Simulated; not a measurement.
LuN, DFT, LDA, all-electron LAPW, scalar-relativistic, run on 1 thread of Arm Neoverse V1 on a shared host.

The cell was built from the zincblende type and relaxed in the same program, and has space group F-43m; it needn't be a known or the stable phase.

Command: `dft run input.yaml --threads 1 --pin off --max-ram 2048MiB --backend cpu --events-out ev --progress --plain --runs-dir out`

```yaml
crystal:
  lattice:
    - [0.0, 2.5667979442, 2.5667979442]
    - [2.5667979442, 0.0, 2.5667979442]
    - [2.5667979442, 2.5667979442, 0.0]
  atoms:
    - { symbol: Lu, position: [0.0, 0.0, 0.0] }
    - { symbol: "N", position: [0.25, 0.25, 0.25] }
kpoints:
  mp_grid: { grid: [12, 12, 12] }
  band_path:
    path:
      - [0.0, 0.0, 0.0]
      - [-0.5, -0.5, 0.0]
      - [-0.375, -0.375, 0.25]
      - [-0.375, 0.0, 0.375]
      - [0.0, 0.0, 0.0]
      - [0.0, 0.0, 0.5]
      - [-0.5, -0.25, 0.25]
      - [-0.5, -0.5, 0.0]
    npoints: 5
scf:
  occupations: { method: fermi_dirac, width: 0.05 }
hamiltonian:
  xc: lda
  pseudopotentials: { kind: all_electron, lapw: { basis_error: 0.0005 } }
output:
  forces: true
  stress: true
  eigenvalues: true
```

Task: How large is the problem that the program sets up?

Result: 72 irreducible k-points, 561 plane waves at Γ, 30 bands.

Task: About how long does it take, and how much memory does it use?

Result: 47 s of wall time for 8 SCF iterations, with a peak of 0.41 GiB. Times on shared machines scatter by tens of per cent.

Task: And the same cell and mesh by PAW (frozen-core files), asked for forces, stress, eigenvalues, efg, write_density, write_potential, elf and the same band path, on the same hardware?

Result: 9.8 s, peak memory 0.39 GiB.
